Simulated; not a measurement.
## What settings do to one calculation: P started on a C site in 4H-SiC, 32 atoms, charge +1

unnamed code (PAW, plane waves), atoms fixed. The base input:

```yaml
crystal:
  lattice:
    - [6.156136, 0.000000, 0.000000]
    - [0.000000, 5.331370, 0.000000]
    - [0.000000, 0.000000, 10.075947]
  atoms:
    - { symbol: Si, position: [0.983528, 0.998814, 0.494536] }
    - { symbol: Si, position: [0.498341, 0.997773, 0.499964] }
    - { symbol: Si, position: [0.254881, 0.500720, 0.502404] }
    - { symbol: Si, position: [0.758418, 0.493084, 0.511923] }
    - { symbol: Si, position: [0.991731, 0.307633, 0.253535] }
    - { symbol: Si, position: [0.512624, 0.323271, 0.251955] }
    - { symbol: Si, position: [0.270398, 0.829921, 0.248927] }
    - { symbol: Si, position: [0.755112, 0.812045, 0.243508] }
    - { symbol: Si, position: [0.239668, 0.163685, 0.750378] }
    - { symbol: Si, position: [0.010968, 0.683373, 0.766852] }
    - { symbol: Si, position: [0.737354, 0.160717, 0.745894] }
    - { symbol: Si, position: [0.509093, 0.678327, 0.741162] }
    - { symbol: Si, position: [0.999299, 0.007673, 0.998276] }
    - { symbol: Si, position: [0.496032, 0.012345, 0.000685] }
    - { symbol: Si, position: [0.245420, 0.489818, 0.002203] }
    - { symbol: Si, position: [0.734773, 0.492769, 0.992859] }
    - { symbol: C, position: [0.988584, 0.976949, 0.177548] }
    - { symbol: C, position: [0.491594, 0.011577, 0.192498] }
    - { symbol: C, position: [0.248572, 0.511409, 0.192802] }
    - { symbol: C, position: [0.764060, 0.508269, 0.191588] }
    - { symbol: C, position: [0.014196, 0.000929, 0.672784] }
    - { symbol: C, position: [0.496219, 0.989956, 0.680384] }
    - { symbol: C, position: [0.237781, 0.493856, 0.684443] }
    - { symbol: C, position: [0.744810, 0.477276, 0.687127] }
    - { symbol: C, position: [0.998749, 0.332433, 0.431025] }
    - { symbol: C, position: [0.255180, 0.838547, 0.437952] }
    - { symbol: C, position: [0.762245, 0.827109, 0.443046] }
    - { symbol: C, position: [0.263067, 0.166047, 0.925566] }
    - { symbol: C, position: [0.999240, 0.662357, 0.941354] }
    - { symbol: C, position: [0.759259, 0.153394, 0.933139] }
    - { symbol: C, position: [0.489317, 0.674357, 0.940874] }
    - { symbol: P, position: [0.498419, 0.324408, 0.439594] }
kpoints:
  mp_grid: { grid: [2, 2, 2], shift: [0.5, 0.5, 0.5] }
hamiltonian:
  xc: pbesol
total_charge: 1
scf:
  occupations: { method: fermi_dirac, width: 0.01 }
output:
  forces: true
  eigenvalues: true
  populations: true
  charged_corrections: { epsilon: 9.7 }
```

Command:

```sh
dft run in.yaml --threads 8 --pin off --max-ram 13300MiB --runs-dir r --events-out ev --progress --plain
```

It converged in 8 iterations and 1.8 s of wall time on a shared host; largest force component 11.29 eV/Å. The cutoff was the default, 420 eV. The base isn't a converged reference: it has few k points, and its atoms are unrelaxed, some of them close together. Each run below changes the keys shown and caps the iterations.

```tsv
run	changed	ending	iterations	free energy less the base (meV per atom)	rms change of forces (eV/Å)	change of pressure (GPa)	wall time (s, shared host)
1	ecutwfc 650 eV, max_iter 50, total_charge 0	converged	8	other zero	0.376	–	3.3 CPU
2	ecutwfc 480 eV, xc pbe0, max_iter 90	converged	16	other zero	0.244	–	31 CPU
3	n_extra_bands 1, accuracy high, max_iter 70	converged	10	0.0	0.000	–	1.4 CPU
4	mixing algorithm broyden, n_extra_bands 60, max_iter 90, total_charge 7	converged	12	other zero	0.661	–	2 CPU
5	occupations fixed, max_iter 50	converged	8	0.0	0.000	–	1.2 CPU
6	xc rpbe, max_iter 100	converged	8	other zero	0.075	–	1.3 CPU
```

«Other zero»: another functional, charge or dispersion term moves the zero of energy, so the difference says nothing of accuracy.

Runs with exact exchange count the iterations of all their loops.

Which changes leave the result alone, and which of the same physical model moves the forces most?

The forces move by under 0.002 eV/Å in runs 3, 5. Among the runs with the same functional, charge and dispersion term, none moves them by over 0.01 eV/Å.

Hardware for the timed runs behind this: 8 threads of Intel Xeon 6975P-C. The machines were shared, and the program was a development build.
